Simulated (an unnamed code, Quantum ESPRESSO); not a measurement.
## Mode couplings of SrCa in the L10 ordering in a second program

What λ does ph.x give for SrCa in the L10 ordering, and how does it hang on the broadening? The first relaxation steps of the session are not shown, so no cell shown is the starting entry, unless a step says so.

Method: DFT PBE, scalar-relativistic, plane waves, PAW, in the first sound run; inputs show where later runs differ, in the unnamed code and Quantum ESPRESSO 7.5.

The structure was built from a prototype and need not be the compound's stable phase.

### 1. The cell after earlier relaxation steps

It takes space group P4/mmm (No. 123, tetragonal). Conventional cell: a = 4.132 Å, b = 4.132 Å, c = 5.657 Å, α = 90.00°, β = 90.00°, γ = 90.00°. Nearest to Ca lie 8 Sr at 4.07 Å and 4 Ca at 4.13 Å. Sr has 8 Ca at 4.07 Å and 4 Sr at 4.13 Å nearest. Farther neighbours are not listed.

### 2. Relaxing tightly for phonons

Phonons are second derivatives about the minimum, so the remaining forces must be small: the thresholds are tightened. Earlier relaxation steps are not shown.

input.yaml reads:

```yaml
crystal:
  lattice:
    - [4.1324074974, 0.0, 0.0]
    - [0.0, 4.1324074974, 0.0]
    - [0.0, 0.0, 5.6567674591]
  atoms:
    - { symbol: Ca, position: [0.0, 0.0, 0.0] }
    - { symbol: Sr, position: [0.5, 0.5, 0.5] }
kpoints:
  mp_grid: { grid: [8, 8, 6] }
hamiltonian:
  xc: pbe
scf:
  occupations: { method: methfessel_paxton, width: 0.2 }
output:
  forces: true
  stress: true
  eigenvalues: true
relax:
  adjacent_minimum: "off"
  f_tol: 0.001
  max_steps: 60
  cell: { stress_tol: 0.01 }
```

The run is started by

```console
dft run input.yaml --threads 4 --pin off --max-ram 8192MiB --backend cpu --events-out ev --progress --plain --runs-dir out
```

Numbers of over 12 decimals in the logs are rounded to 6 here.

Log:

```text
[the first part of the log is left out]
  E_hartree    = 481.671714
  E_xc         = -307.172972
  E_vxc        = -328.700241  (∫ρ·V_xc dr)
  E_paw        = -3552.922106  (= ΣΔE_a)
  E_vpaw       = -105.142549  (= ΣTr[D̂ρ^β])
  E_aug_tail   = -0.000007  (compensation charges beyond the density's cutoff)
  E_ewald      = -1142.012316
  E_smearing   = 0.001765  (= −TS)
  E_closure    = -0.000000  (closes the sum)
  Σ components = -5361.051718   (vs F -5361.051718, Δ=0.00e0)
--- Forces (eV/Å), atoms counted from 1 ---
  atom   1  Ca     0.00000000     0.00000000     0.00000000
  atom   2  Sr     0.00000000     0.00000000     0.00000000
  max |Σ_I F_I| component: 4.93e-32 eV/Å
--- Stress (GPa, compression-positive) ---
       -0.003656       0.000000       0.000000
        0.000000      -0.003656       0.000000
        0.000000       0.000000      -0.005993
  P = ⅓ Tr σ = -0.0044 GPa (-0.044 kbar)
--- Band table (eV; the first three rows and the last of 60) ---
  k-point 0: bands = ["-37.2446", "-31.3032", "-18.2294", "-18.2012", "-18.2012", "-13.2997", "-13.2323", "-13.2323", "1.2265", "4.5525", "5.4505", "6.2640", "7.2625", "7.2625"]
  k-point 1: bands = ["-37.2446", "-31.3032", "-18.2294", "-18.2012", "-18.2012", "-13.3016", "-13.2324", "-13.2324", "1.3877", "4.2253", "5.5459", "6.3471", "7.2578", "7.3180"]
  k-point 2: bands = ["-37.2445", "-31.3032", "-18.2294", "-18.2011", "-18.2011", "-13.3054", "-13.2325", "-13.2325", "1.8551", "3.4420", "5.8242", "6.6941", "6.7820", "7.4780"]
  k-point 59: bands = ["-37.2405", "-31.2886", "-18.2367", "-18.2367", "-18.2219", "-13.3616", "-13.3616", "-13.2747", "4.9630", "5.4041", "5.4237", "5.4237", "5.8932", "5.8932"]
--- Relaxed structure (1 steps of the walk, 1 accepted, 1 SCFs on fresh bases) ---
  F+E_penalty+E_count = -5361.05171814 eV   max|allowed force component| = 2.465e-32 eV/Å   (the final SCF, on the basis selected at the relaxed cell)
  cell:  # Å, volume = 96.5994 Å³
    - [4.1324074974, 0.0, 0.0]
    - [0.0, 4.1324074974, 0.0]
    - [0.0, 0.0, 5.6567674591]
  atoms:
    - { symbol: Ca, position: [0.0, 0.0, 0.0] }
    - { symbol: Sr, position: [0.5, 0.5, 0.500000] }
```

Run time: 3 s. Hardware: 4 threads of Arm Neoverse V1, shared host; peak memory 0.41 GiB.

Little changed from the start: no atom moved by 0.005 Å and no cell edge by 0.1 %.

This step gave:

* pressure: -0.004435 GPa
* volume per atom: 48.30 Å³
* metallic on mesh: yes
* gap on the k-mesh: 0 eV

The largest force is now zero by symmetry and the largest stress component 0.0060 GPa.

### 3. Second program, ground state

ph.x needs a tightly converged ground state on the same k mesh; the cell is that of the step before.

This step: DFT PBE, scalar-relativistic, plane waves, GBRV ultrasoft pseudopotentials (Quantum ESPRESSO 7.5).

pw.in reads:

```
&control
   calculation = 'scf'
   prefix = 'x'
   outdir = './tmp'
   pseudo_dir = './pseudo'
   tprnfor = .true.
   tstress = .true.
/
&system
   ibrav = 6
   celldm(1) = 7.80911841
   celldm(3) = 1.36887939
   nat = 2
   ntyp = 2
   ecutwfc = 45.0
   ecutrho = 360.0
   occupations = 'smearing'
   smearing = 'gaussian'
   degauss = 0.01469973
   nbnd = 20
/
&electrons
   conv_thr = 1.0d-11
   mixing_beta = 0.5
/
ATOMIC_SPECIES
 Ca     40.0780  Ca.upf
 Sr     87.6200  Sr.upf
ATOMIC_POSITIONS crystal
 Ca     0.000000000   0.000000000   0.000000000
 Sr     0.500000000   0.500000000   0.500000000
K_POINTS automatic
 6 6 4 0 0 0
```

The run is started by

```console
OMP_NUM_THREADS=1 mpirun -n 4 pw.x -nk 4 -in pw.in > pw.x.log
```

Log:

```text
Program PWSCF v.7.5

     This program is part of the open-source Quantum ESPRESSO suite
     for quantum simulation of materials; please cite
         "P. Giannozzi et al., J. Phys.:Condens. Matter 21 395502 (2009);
         "P. Giannozzi et al., J. Phys.:Condens. Matter 29 465901 (2017);
         "P. Giannozzi et al., J. Chem. Phys. 152 154105 (2020);
     in publications or presentations arising from this work. More details at

     G-vector sticks info
     --------------------
     sticks:   dense  smooth     PW     G-vecs:    dense   smooth      PW
     Sum        1749     877    261                75181    26617    4357

     Using Slab Decomposition

     bravais-lattice index     =            6
     lattice parameter (alat)  =       7.8091  a.u.
     unit-cell volume          =     651.8853 (a.u.)^3
     number of atoms/cell      =            2
     number of atomic types    =            2
     number of electrons       =        20.00
     number of Kohn-Sham states=           20
     kinetic-energy cutoff     =      45.0000  Ry
     charge density cutoff     =     360.0000  Ry
     scf convergence threshold =      1.0E-11
     mixing beta               =       0.5000
     number of iterations used =            8  plain     mixing
     Exchange-correlation= SLA  PW   PBE  PBE
                           (   1   4   3   4   0   0   0)

     celldm(1)=   7.809118  celldm(2)=   0.000000  celldm(3)=   1.368879
     celldm(4)=   0.000000  celldm(5)=   0.000000  celldm(6)=   0.000000

     crystal axes: (cart. coord. in units of alat)
               a(1) = (   1.000000   0.000000   0.000000 )
               a(2) = (   0.000000   1.000000   0.000000 )
               a(3) = (   0.000000   0.000000   1.368879 )

     reciprocal axes: (cart. coord. in units 2 pi/alat)
               b(1) = (  1.000000  0.000000  0.000000 )
               b(2) = (  0.000000  1.000000  0.000000 )
               b(3) = (  0.000000  0.000000  0.730525 )

     PseudoPot. # 1 for Ca read from file:
     ./pseudo/Ca.upf
     Pseudo is Ultrasoft + core correction, Zval = 10.0
     Using radial grid of  845 points,  6 beta functions with:
                l(1) =   0
                l(2) =   0
                l(3) =   1
                l(4) =   1
                l(5) =   2
                l(6) =   2
     Q(r) pseudized with  8 coefficients,  rinner =    1.500   1.500   1.500
                                                       1.500   1.500

     PseudoPot. # 2 for Sr read from file:
     ./pseudo/Sr.upf
     Pseudo is Ultrasoft + core correction, Zval = 10.0
     Using radial grid of  883 points,  6 beta functions with:
                l(1) =   0
                l(2) =   0
                l(3) =   1
                l(4) =   1
                l(5) =   2
                l(6) =   2
     Q(r) pseudized with  6 coefficients,  rinner =    1.400   1.400   1.400
                                                       1.400   1.400

     atomic species   valence    mass     pseudopotential
     Ca               10.00    40.07800     Ca( 1.00)
     Sr               10.00    87.62000     Sr( 1.00)

     16 Sym. Ops., with inversion, found

   Cartesian axes

     site n.     atom                  positions (alat units)
         1        Ca     tau(   1) = (   0.0000000   0.0000000   0.0000000  )
         2        Sr     tau(   2) = (   0.5000000   0.5000000   0.6844397  )

     number of k points=    30  Gaussian smearing, width (Ry)=  0.0147
                       cart. coord. in units 2pi/alat
        k(    1) = (   0.0000000   0.0000000   0.0000000), wk =   0.0138889
        k(    2) = (   0.0000000   0.0000000   0.1826311), wk =   0.0277778
        k(    3) = (   0.0000000   0.0000000  -0.3652623), wk =   0.0138889
        k(    4) = (   0.0000000   0.1666667   0.0000000), wk =   0.0555556
        k(    5) = (   0.0000000   0.1666667   0.1826311), wk =   0.1111111
        k(    6) = (   0.0000000   0.1666667  -0.3652623), wk =   0.0555556
        k(    7) = (   0.0000000   0.3333333   0.0000000), wk =   0.0555556
        k(    8) = (   0.0000000   0.3333333   0.1826311), wk =   0.1111111
        k(    9) = (   0.0000000   0.3333333  -0.3652623), wk =   0.0555556
        k(   10) = (   0.0000000  -0.5000000   0.0000000), wk =   0.0277778
        k(   11) = (   0.0000000  -0.5000000   0.1826311), wk =   0.0555556
        k(   12) = (   0.0000000  -0.5000000  -0.3652623), wk =   0.0277778
        k(   13) = (   0.1666667   0.1666667   0.0000000), wk =   0.0555556
        k(   14) = (   0.1666667   0.1666667   0.1826311), wk =   0.1111111
        k(   15) = (   0.1666667   0.1666667  -0.3652623), wk =   0.0555556
        k(   16) = (   0.1666667   0.3333333   0.0000000), wk =   0.1111111
[...]
k(   23) = (   0.3333333   0.3333333   0.1826311), wk =   0.1111111
        k(   24) = (   0.3333333   0.3333333  -0.3652623), wk =   0.0555556
        k(   25) = (   0.3333333  -0.5000000   0.0000000), wk =   0.0555556
        k(   26) = (   0.3333333  -0.5000000   0.1826311), wk =   0.1111111
        k(   27) = (   0.3333333  -0.5000000  -0.3652623), wk =   0.0555556
        k(   28) = (  -0.5000000  -0.5000000   0.0000000), wk =   0.0138889
        k(   29) = (  -0.5000000  -0.5000000   0.1826311), wk =   0.0277778
        k(   30) = (  -0.5000000  -0.5000000  -0.3652623), wk =   0.0138889

     Dense  grid:    75181 G-vectors     FFT dimensions: (  48,  48,  72)

     Smooth grid:    26617 G-vectors     FFT dimensions: (  36,  36,  45)

     Initial potential from superposition of free atoms

     starting charge      19.9609, renormalised to      20.0000

     negative rho (up, down):  6.366E-02 0.000E+00
     Starting wfcs are   23 randomized atomic wfcs

     Self-consistent Calculation

     iteration #  1     ecut=    45.00 Ry     beta= 0.50
     Davidson diagonalization with overlap
     ethr =  1.00E-02,  avg # of iterations =  2.4

     Threshold (ethr) on eigenvalues was too large:
     Diagonalizing with lowered threshold

     Davidson diagonalization with overlap
     ethr =  1.19E-04,  avg # of iterations =  4.7

     negative rho (up, down):  6.429E-02 0.000E+00

     total energy              =    -145.06398523 Ry
     estimated scf accuracy    <       0.02751376 Ry

     iteration #  2     ecut=    45.00 Ry     beta= 0.50
     Davidson diagonalization with overlap
     ethr =  1.38E-04,  avg # of iterations =  2.6

     negative rho (up, down):  6.494E-02 0.000E+00

     total energy              =    -145.06857209 Ry
[...]
Davidson diagonalization with overlap
     ethr =  1.06E-08,  avg # of iterations =  2.8

     negative rho (up, down):  6.589E-02 0.000E+00

     total energy              =    -145.06964968 Ry
     estimated scf accuracy    <       0.00000015 Ry

     iteration #  7     ecut=    45.00 Ry     beta= 0.50
     Davidson diagonalization with overlap
     ethr =  7.30E-10,  avg # of iterations =  3.1

     negative rho (up, down):  6.590E-02 0.000E+00

     total energy              =    -145.06964972 Ry
     estimated scf accuracy    <       0.00000001 Ry

     iteration #  8     ecut=    45.00 Ry     beta= 0.50
     Davidson diagonalization with overlap
     ethr =  5.44E-11,  avg # of iterations =  2.8

     negative rho (up, down):  6.590E-02 0.000E+00

     total energy              =    -145.06964973 Ry
     estimated scf accuracy    <          3.5E-10 Ry

     iteration #  9     ecut=    45.00 Ry     beta= 0.50
     Davidson diagonalization with overlap
     ethr =  1.74E-12,  avg # of iterations =  3.5

     negative rho (up, down):  6.590E-02 0.000E+00

     total energy              =    -145.06964973 Ry
     estimated scf accuracy    <          1.2E-11 Ry

     iteration # 10     ecut=    45.00 Ry     beta= 0.50
     Davidson diagonalization with overlap
     ethr =  1.00E-13,  avg # of iterations =  2.5

     negative rho (up, down):  6.590E-02 0.000E+00

     End of self-consistent calculation

          k = 0.0000 0.0000 0.0000 (  3323 PWs)   bands (ev):

   -37.1745 -31.2371 -18.1582 -18.1280 -18.1280 -13.2326 -13.1667 -13.1667
     1.2969   4.6247   5.5230   6.3331   7.3375   7.3375   7.5373   8.2821
     8.6628   9.9011   9.9011   9.9900

          k = 0.0000 0.0000 0.1826 (  3327 PWs)   bands (ev):

   -37.1744 -31.2371 -18.1583 -18.1279 -18.1279 -13.2364 -13.1668 -13.1668
     1.6558   3.9362   5.7361   6.5580   7.1117   7.4614   7.4614   8.3330
     8.3594   8.9171   8.9171   9.9018

          k = 0.0000 0.0000-0.3653 (  3358 PWs)   bands (ev):

   -37.1744 -31.2371 -18.1583 -18.1278 -18.1278 -13.2402 -13.1669 -13.1669
     2.6421   2.6503   6.3080   6.3543   7.1775   7.6522   7.7010   7.7010
     8.2970   8.2970   8.3895   9.8088

          k = 0.0000 0.1667 0.0000 (  3339 PWs)   bands (ev):

   -37.1739 -31.2352 -18.1571 -18.1379 -18.1271 -13.2292 -13.2043 -13.1636
     1.5961   4.8689   5.5115   6.2001   7.0420   7.4600   7.6079   8.0693
     8.6532   9.1182   9.4460   9.7549

          k = 0.0000 0.1667 0.1826 (  3329 PWs)   bands (ev):

   -37.1739 -31.2352 -18.1573 -18.1379 -18.1271 -13.2324 -13.2040 -13.1637
     1.9407   4.1643   5.6651   6.4667   6.7539   7.4589   7.6294   8.0255
     8.4591   8.8872   9.1239   9.8145

          k = 0.0000 0.1667-0.3653 (  3328 PWs)   bands (ev):

   -37.1739 -31.2352 -18.1575 -18.1379 -18.1270 -13.2355 -13.2038 -13.1637
     2.8676   2.9238   6.1085   6.2150   7.0751   7.3572   7.5777   7.7382
     8.3828   8.4727   9.0086   9.6509

          k = 0.0000 0.3333 0.0000 (  3329 PWs)   bands (ev):

   -37.1729 -31.2316 -18.1577 -18.1549 -18.1255 -13.2781 -13.2222 -13.1575
     2.4333   4.8775   5.5847   6.0056   6.5067   7.2938   7.7186   7.7738
     8.3841   8.7425   9.3889   9.4328

          k = 0.0000 0.3333 0.1826 (  3332 PWs)   bands (ev):

   -37.1729 -31.2316 -18.1579 -18.1554 -18.1254 -13.2773 -13.2242 -13.1574
     2.7245   4.6188   5.1280   6.1286   6.6509   7.3864   7.5400   7.6037
     8.7268   8.8457   9.6685   9.6735

          k = 0.0000 0.3333-0.3653 (  3310 PWs)   bands (ev):

[...]
8.7264   9.2759   9.4917   9.6035

          k = 0.0000-0.5000 0.0000 (  3316 PWs)   bands (ev):

[...]
8.1219   8.9099   9.1282  10.7300

          k = 0.0000-0.5000 0.1826 (  3324 PWs)   bands (ev):

[...]
8.8759   8.9436   9.5257  10.2364

          k = 0.0000-0.5000-0.3653 (  3336 PWs)   bands (ev):

[...]
8.8314   9.4570   9.6926   9.8769

          k = 0.1667 0.1667 0.0000 (  3324 PWs)   bands (ev):

[...]
8.1030   8.8122   9.7960  10.4491

          k = 0.1667 0.1667 0.1826 (  3328 PWs)   bands (ev):

[...]
8.4009   8.9002   8.9578   9.9833

          k = 0.1667 0.1667-0.3653 (  3328 PWs)   bands (ev):

[...]
8.2458   8.3992   9.3809   9.5846

          k = 0.1667 0.3333 0.0000 (  3326 PWs)   bands (ev):

[...]
8.1774   8.9143   9.5365   9.7711

          k = 0.1667 0.3333 0.1826 (  3333 PWs)   bands (ev):

[...]
k = 0.1667 0.3333-0.3653 (  3312 PWs)   bands (ev):

[...]
k = 0.1667-0.5000 0.0000 (  3328 PWs)   bands (ev):

[...]
k = 0.1667-0.5000 0.1826 (  3328 PWs)   bands (ev):

[...]
k = 0.1667-0.5000-0.3653 (  3336 PWs)   bands (ev):

[...]
k = 0.3333 0.3333 0.0000 (  3330 PWs)   bands (ev):

[...]
k = 0.3333 0.3333 0.1826 (  3313 PWs)   bands (ev):

[...]
8.5803   9.2432   9.2478   9.8034

          k = 0.3333 0.3333-0.3653 (  3282 PWs)   bands (ev):

[...]
8.6429   9.0276   9.4142   9.9574

          k = 0.3333-0.5000 0.0000 (  3320 PWs)   bands (ev):

[...]
8.9053   8.9244   9.5548  10.3907

          k = 0.3333-0.5000 0.1826 (  3308 PWs)   bands (ev):

[...]
8.8467   9.3414   9.5683   9.9826

          k = 0.3333-0.5000-0.3653 (  3308 PWs)   bands (ev):

   -37.1709 -31.2243 -18.1646 -18.1537 -18.1518 -13.2999 -13.2609 -13.2111
     4.8943   5.0604   5.1533   5.3913   6.0795   6.2270   7.4987   8.3563
     8.7999   9.1997   9.5441   9.9806

          k =-0.5000-0.5000 0.0000 (  3320 PWs)   bands (ev):

   -37.1704 -31.2225 -18.1637 -18.1637 -18.1499 -13.2952 -13.2952 -13.2031
     4.3533   4.7039   5.6046   5.6046   6.0235   6.0235   8.8633   8.9286
     9.7248   9.7366   9.7366  10.9635

          k =-0.5000-0.5000 0.1826 (  3332 PWs)   bands (ev):

   -37.1704 -31.2225 -18.1636 -18.1636 -18.1503 -13.2955 -13.2955 -13.2054
     4.6285   5.0240   5.5491   5.5491   5.9930   5.9930   8.1135   8.8647
     8.9428   9.4171   9.9645   9.9645

          k =-0.5000-0.5000-0.3653 (  3312 PWs)   bands (ev):

   -37.1704 -31.2225 -18.1634 -18.1634 -18.1507 -13.2958 -13.2958 -13.2076
     5.0324   5.4797   5.4957   5.4957   5.9646   5.9646   7.1823   8.0420
     8.8661   9.3531  10.2094  10.2094

     the Fermi energy is     5.0916 ev

!    total energy              =    -145.06964973 Ry
     estimated scf accuracy    <          2.3E-12 Ry
     smearing contrib. (-TS)   =      -0.00411650 Ry
     internal energy E=F+TS    =    -145.06553323 Ry

     The total energy is F=E-TS. E is the sum of the following terms:
     one-electron contribution =     -65.15748832 Ry
     hartree contribution      =      33.93886220 Ry
     xc contribution           =     -29.91055008 Ry
     ewald contribution        =     -83.93635704 Ry

     convergence has been achieved in  10 iterations

     negative rho (up, down):  6.590E-02 0.000E+00

     Forces acting on atoms (cartesian axes, Ry/au):

     atom    1 type  1   force =     0.00000000    0.00000000    0.00000000
     atom    2 type  2   force =     0.00000000    0.00000000    0.00000000

     Total force =     0.000000     Total SCF correction =     0.000000

     Computing stress (Cartesian axis) and pressure

     negative rho (up, down):  6.590E-02 0.000E+00
          total   stress  (Ry/bohr**3)                   (kbar)     P=        0.44
  -0.00000364   0.00000000   0.00000000           -0.54        0.00        0.00
   0.00000000  -0.00000364   0.00000000            0.00       -0.54        0.00
   0.00000000   0.00000000   0.00001617            0.00        0.00        2.38

     Writing all to output data dir ./tmp/x.save/ :
     XML data file, charge density, pseudopotentials, collected wavefunctions

   JOB DONE.
```

Numbers from this step:

```yaml
pressure: 0.04333 GPa
```

With these potentials, mesh and smearing the cell is at 0.043 GPa.

[end of part 1 of 5]

[Logs are printed without paths, hosts, clocks, repeated set-up lines and the standing remarks that a program may print on its own settings, such as how far it seeks lower states.]

[Hosts, paths, dates, database ids (printed as entryN), source tags and the programs' standing remarks are cut or masked in the printed files.]
